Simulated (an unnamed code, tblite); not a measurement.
Si$_{2}$P$_{4}$W: GFN1-xTB, run from Python

These are simulated results from tblite 0.8.0, not measurements. The cell was built from a prototype and was relaxed with r2SCAN in plane waves (unnamed code). It may be hypothetical. It is a single sheet, repeated along a and b, with vacuum along c. All runs are without spin polarisation.

The sheet's in-plane cell has a = 3.469 Å, b = 3.469 Å (γ = 120.0°), and its outermost atoms lie 9.28 Å apart along the normal. W has 6 P at 2.45 Å; P has 1 Si at 2.23 Å and 3 W at 2.45 Å; Si has 4 P at 2.23–2.24 Å; P has 3 Si at 2.24 Å.

tblite solves periodic systems at the zone centre alone, so the script builds a cluster of 3×3×1 conventional cells (63 atoms), which folds in a coarse mesh of k points.

Input script:

```python
import json
from ase import Atoms
from ase.build import make_supercell
from ase.units import Bohr, GPa, Hartree
from tblite.interface import Calculator

atoms = Atoms(['W', 'P', 'P', 'Si', 'Si', 'P', 'P'],
              cell=[[3.46850148, 0.0, 0.0], [-1.73425074, 3.00381039, 0.0], [0.0, 0.0, 42.53667425]],
              scaled_positions=[[0.0, 0.0, 0.305618627], [0.333333333, 0.666666667, 0.338785233], [0.333333333, 0.666666667, 0.272452022], [0.333333333, 0.666666667, 0.391218427], [0.333333333, 0.666666667, 0.220018828], [0.666666667, 0.333333333, 0.414732833], [0.666666667, 0.333333333, 0.196504422]],
              pbc=True)
cluster = make_supercell(atoms, [[3, 0, 0], [0, 3, 0], [0, 0, 1]])
calc = Calculator('GFN1-xTB', cluster.numbers, cluster.positions / Bohr, lattice=cluster.cell[:] / Bohr, periodic=cluster.pbc)
calc.set('temperature', 0.02 / Hartree)
calc.set('max-iter', 150)
res = calc.singlepoint()
levels = res.get('orbital-energies') * Hartree
nv = round(res.get('orbital-occupations').sum() / 2)
cells = len(cluster) // len(atoms)
out = {'energy_per_cell': res.get('energy') * Hartree / cells, 'homo': levels[nv - 1], 'lumo': levels[nv],
       'stress': (-res.get('virial') * Hartree / cluster.get_volume() / GPa).tolist(), 'charges': res.get('charges')[:len(atoms)].tolist(), 'electrons': 2 * nv / cells}
json.dump(out, open('results.json', 'w'))
for key, value in out.items():
    print(key, value)
```

Command: `python run.py`.

The log:

```
------------------------------------------------------------
  cycle        total energy    energy error   density error
------------------------------------------------------------
      1     -150.3999999290  -1.5106824E+02   6.3246621E-01
      2     -150.1578498326   2.4215010E-01   3.9472911E-01
      3     -116.1537017423   3.4004148E+01   5.5302133E-01
      4     -120.8106672209  -4.6569655E+00   4.4014618E-01
      5     -150.0704492223  -2.9259782E+01   7.6355204E-02
      6     -150.4049366908  -3.3448747E-01   3.1093007E-02
      7     -150.4856392432  -8.0702552E-02   2.3449355E-02
      8     -150.4920071373  -6.3678941E-03   1.0946037E-02
      9     -150.4787630110   1.3244126E-02   1.3009953E-02
     10     -150.4895348121  -1.0771801E-02   5.0250907E-03
     11     -150.4909349714  -1.4001592E-03   3.5080247E-03
     12     -150.4913641195  -4.2914817E-04   2.8422067E-03
     13     -150.4915131133  -1.4899378E-04   2.5521208E-03
     14     -150.4921164737  -6.0336037E-04   3.0406333E-04
     15     -150.4921229244  -6.4507240E-06   1.5959955E-04
     16     -150.4921245787  -1.6542660E-06   9.3608302E-05
     17     -150.4921249686  -3.8989432E-07   6.9717212E-05
     18     -150.4921253811  -4.1253838E-07   2.5912836E-05
     19     -150.4921254452  -6.4082172E-08   5.7533140E-06
------------------------------------------------------------

energy_per_cell -455.0110354573907
homo -8.63160955479632
lumo -7.878270550642939
stress [[1.6971136550442907, -8.943636240144554e-06, 4.2299664376864034e-13], [-8.943636240290432e-06, 1.6971054723084895, 2.2847587635761476e-12], [4.230187584917325e-13, 2.2847276122133483e-12, 1.9577787022402444]]
charges [-0.026125171445836703, -0.0607993853082287, -0.06079809289882089, 0.17910755025480674, 0.17910815754767762, -0.10523881558694796, -0.10523852659600606]
electrons 34.0
```

The cycle table is in hartree for the whole cluster, and the lines after it are in eV (the energy for one cell). The printed stress is in GPa and positive in compression, and the pressure is its mean diagonal, here averaged over the vacuum too.

GFN1-xTB gives a gap of 0.75 eV. On the same cell, plane-wave PBE (unnamed code, 12×12×1 k points and the special points) gives a gap of 0.50 eV and r2SCAN a gap of 0.57 eV; on shared hosts these took about 32 and 70 core-seconds on the 7-atom cell. Spin-orbit coupling, left out in all these runs, can cut or reorder the gap by tenths of an eV, up to about 1 eV with Pb or Bi. xTB was fitted to molecules, so gaps, charges and pressures of solids can be far off, and the gap also depends on the size of the cluster.

xTB was fitted mostly to molecules, and a small cluster samples few k points, so gaps, pressures and kinks along a curve can be far from a solid's.

Spin-orbit coupling is left out, which matters wherever the heavy atoms make up the band edges.
